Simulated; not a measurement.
Crystal: RhO2.

```
CELL_PARAMETERS angstrom
0.00000 2.39676 2.39676
2.39676 0.00000 2.39676
2.39676 2.39676 0.00000
ATOMIC_POSITIONS crystal
Rh 0.00000 0.00000 0.00000
O 0.25000 0.25000 0.25000
O 0.75000 0.75000 0.75000
```

The cell comes from a database or a generator and needn't be the stable form of this composition.

- Program: an electronic-structure code
- Task: relaxation of cell and atoms
- Functional: PBE
- Potentials or basis: built-in PAW
- Cutoff: 420 eV (not typed: the program's choice for these potentials)
- k mesh: 7 × 7 × 7
- Occupations: fermi-dirac, width 0.05 eV
- Spin: no spin polarisation

At the start: volume 9.18 Å³/atom.

Task: How do energy, volume and symmetry change on relaxing?

Result: It ends after 9 steps and the volume is 9.87 Å³/atom (+7.5 %); space group Fm-3m (No. 225, to 0.05 Å).

The path:
| step | energy change (eV) | largest force (eV/Å) | volume (Å³) |
| --- | --- | --- | --- |
| 1 | 0.0000 | 0.0000 | 27.54 |
| 2 | -0.1107 | 0.0000 | 29.11 |
| 3 | -0.1131 | 0.0000 | 29.46 |
| 4 | -0.1129 | 0.0000 | 29.50 |
| 5 | -0.1291 | 0.0000 | 29.50 |
| 6 | -0.1289 | 0.0000 | 29.59 |
| 7 | -0.1291 | 0.0000 | 29.59 |
| 8 | -0.1290 | 0.0000 | 29.60 |
| 9 | -0.1290 | 0.0000 | 29.60 |

Final structure:
```xyz
3
Lattice="0.0000 2.4551 2.4551 2.4551 0.0000 2.4551 2.4551 2.4551 0.0000" Properties=species:S:1:pos:R:3 pbc="T T T"
Rh    0.0000    0.0000    0.0000
O     1.2276    1.2276    1.2276
O     3.6827    3.6827    3.6827
```

Caveat: the plane-wave basis is chosen anew once the cell has moved, so the energies of steps on either side of that aren't comparable; the pressure holds a Pulay correction of +0.9 GPa for the finite cutoff; an odd number of electrons without spin polarisation forces a metal; a magnetic or distorted state may lie lower.

Run time: the PBE cell relaxation behind this (3 atoms in its input) took 3.5 s on 2 threads of Arm Neoverse V2, with a peak memory of 0.28 GiB. The command was `dft run input.yaml --threads 2 --pin off --max-ram 5632MiB --backend cpu --events-out ev --progress --plain --runs-dir out`. The host was shared, so the time is rough. The program was a development build.
